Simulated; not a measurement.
All numbers below come from DFT PBE, scalar-relativistic, plane waves, PAW. The final run on the 8-atom cell used 420 eV, a Γ-centred 6×6×6 mesh, 0.02 eV smearing and no spin polarisation.

The zero of energy is the elements' standard structures at the same level; no fitted shifts are applied.

**Question.** Give a relaxed trial structure of a cubic narrow-gap semiconductor with formula Cd4TeSe3, with a gap near 0.4 eV, a formation energy near −0.58 eV/atom and about 31 Å³ per atom, in a cell of 8 atoms. Its symmetry should be P-43m (No. 215).

**Answer.** Cd4TeSe3, space group P-43m (No. 215). Cd is surrounded by 3 Se at 2.70 Å and 1 Te at 2.82 Å; Te is surrounded by 4 Cd at 2.82 Å; Se has 4 Cd at 2.70 Å.

```yaml
crystal:
  lattice:
    - [6.30232, 0.00000, 0.00000]
    - [0.00000, 6.30232, 0.00000]
    - [0.00000, 0.00000, 6.30232]
  atoms:
    - { symbol: Cd, position: [0.74159, 0.74159, 0.25841] }
    - { symbol: Cd, position: [0.74159, 0.25841, 0.74159] }
    - { symbol: Cd, position: [0.25841, 0.74159, 0.74159] }
    - { symbol: Cd, position: [0.25841, 0.25841, 0.25841] }
    - { symbol: Te, position: [0.00000, 0.00000, 0.00000] }
    - { symbol: Se, position: [0.00000, 0.50000, 0.50000] }
    - { symbol: Se, position: [0.50000, 0.00000, 0.50000] }
    - { symbol: Se, position: [0.50000, 0.50000, 0.00000] }
```

The volume per atom is 31.29 Å³ and the density is 5.40 g/cm³. The formation energy is −0.580 eV/atom and the gap on the 6×6×6 mesh of the 8-atom cell is 0.43 eV.

The structure comes from a generated guess, relaxed at this level; another structure or a mixture of phases may lie lower. Other answers may fit too; this one was computed.

Spin–orbit coupling, which can matter for Te, is left out. Kohn–Sham gaps at this level usually fall short of measured ones. The missing spin–orbit coupling can work the other way here. The reference forms of Se and Te are held partly by dispersion forces, which this level lacks. Symmetry constrained the relaxation, so the result can be a saddle point.

Wall times with 8 atoms in the input, where recorded: PBE single point, 2.8 s; PBE cell relaxation, 11 s. They ran on 4 threads of Intel Xeon 6975P-C (Granite Rapids). Launch command: `dft run input.yaml --threads 4 --pin off --max-ram 8192MiB --backend cpu --events-out ev --progress --plain --runs-dir out`. Each time covers all that its run computed. The hosts were shared with other jobs. The program was a development build.
